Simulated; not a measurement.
## LaPb₃: energy above zero pressure cell and pressure against volume per atom

Results calculated with an electronic-structure code, not measured. Plane-wave density functional theory, PAW datasets, Gaussian smearing 0.05 eV: one cell with all forces under 0.002 eV/angstrom; stress (xx yy zz yz xz xy) and pressure positive in compression; spin moments; energy counted from the lowest of this functional's runs near zero pressure.

Cell of the first row (space group Pm-3m, No. 221):
```
LaPb3
1.0
      4.8461     0.0000     0.0000
      0.0000     4.8461     0.0000
      0.0000     0.0000     4.8461
La Pb
1 3
Direct
  0.00000 0.00000 0.00000
  0.00000 0.50000 0.50000
  0.50000 0.50000 0.00000
  0.50000 0.00000 0.50000
```

Settings of every row: functional r2SCAN; exact exchange fraction 0; fraction rule fixed; exchange screening 0 Å⁻¹; dispersion rVV10; spin treatment none; moment partition spheres; spin axis none; wave cutoff 500 eV; k mesh 6x6x6; SCF start atoms; lower state search light; symmetry use detected.

Atom first moment, atom hubbard u: 0 on all atoms.

Limits: no spin-orbit coupling, which matters for these elements.

```csv
row,volume per atom (Å³),energy above zero pressure cell (meV per atom),pressure (GPa)
1,28.453,9.1,2.53
2,29.046,2.21,1.21
3,29.52,0.09,0.25
4,29.638,0,0.02
5,30.231,1.95,-1.05
6,30.824,?,?
```

Question: what energy above zero pressure cell and pressure should row 6 give?

Worked fit of energy above zero pressure cell. Take u = (V_r/V)^(2/3) − 1 with V_r = 29.52 Å³ an atom, which is twice the finite (Eulerian) strain; such expansions in the strain, on which the Birch-Murnaghan equation of state is built, carry the rest volume and the bulk modulus. The shown rows have u = 0.02485, 0.01085, 0, -0.00266, -0.01574. Least squares give energy above zero pressure cell = 0.088 + 68.01 × u + 11852 × u² meV per atom; a straight line predicts inner rows, each left out in turn, worse (root mean square 2.3 against 0.013 meV per atom). The rows lie off it by 0.00, -0.01, 0.00, 0.01, 0.00. Its lowest point lies at u = -0.0029, or V = 29.65 Å³ an atom, and the curvature there gives the bulk modulus at fixed shape and fractions, B = (4/9)(1 + u)² E″(u)/V = 56.6 GPa. The withheld row has u = -0.02841, so the fit gives 0.088 + 68.01 × (-0.02841) + 11852 × (-0.02841)² = 7.72 meV per atom.

The calculation gave 7.64 meV per atom. The fit lies 0.08 meV per atom (1 % of the value, 0.88 % of the column's range) above it; its largest miss of a shown row is 0.01 meV per atom. This row lies beyond the range of the fit.

Worked fit of pressure. Take u = (V_r/V)^(2/3) − 1 with V_r = 29.52 Å³ an atom, which is twice the finite (Eulerian) strain; such expansions in the strain, on which the Birch-Murnaghan equation of state is built, carry the rest volume and the bulk modulus. The shown rows have u = 0.02485, 0.01085, 0, -0.00266, -0.01574. Least squares give pressure = 0.249 + 86.12 × u + 229 × u² GPa; a straight line predicts inner rows, each left out in turn, worse (root mean square 0.045 against 0.0016 GPa). All shown rows lie on it to the printed digit. The pressure vanishes at u = -0.0029, or V = 29.65 Å³ an atom, and there the bulk modulus at fixed shape and fractions is B = −V dP/dV = (2/3)(1 + u) dP/du = 56.4 GPa. The withheld row has u = -0.02841, so the fit gives 0.249 + 86.12 × (-0.02841) + 229 × (-0.02841)² = -2.01 GPa.

The calculation gave -2 GPa. The fit lies 0.01 GPa (0.22 % of the column's range) below it, one unit of the last digit. This row lies beyond the range of the fit.

Run times: 6 timed runs behind this (inputs of 4 atoms) took 4.8 to 5.8 s of wall time each (median 5 s), on 4 threads of Arm Neoverse V1. Launch command: `dft run input.yaml --threads 4 --pin off --max-ram 6144MiB --backend cpu --events-out ev --progress --plain --runs-dir out`. The hosts were shared, and the program was a development build.
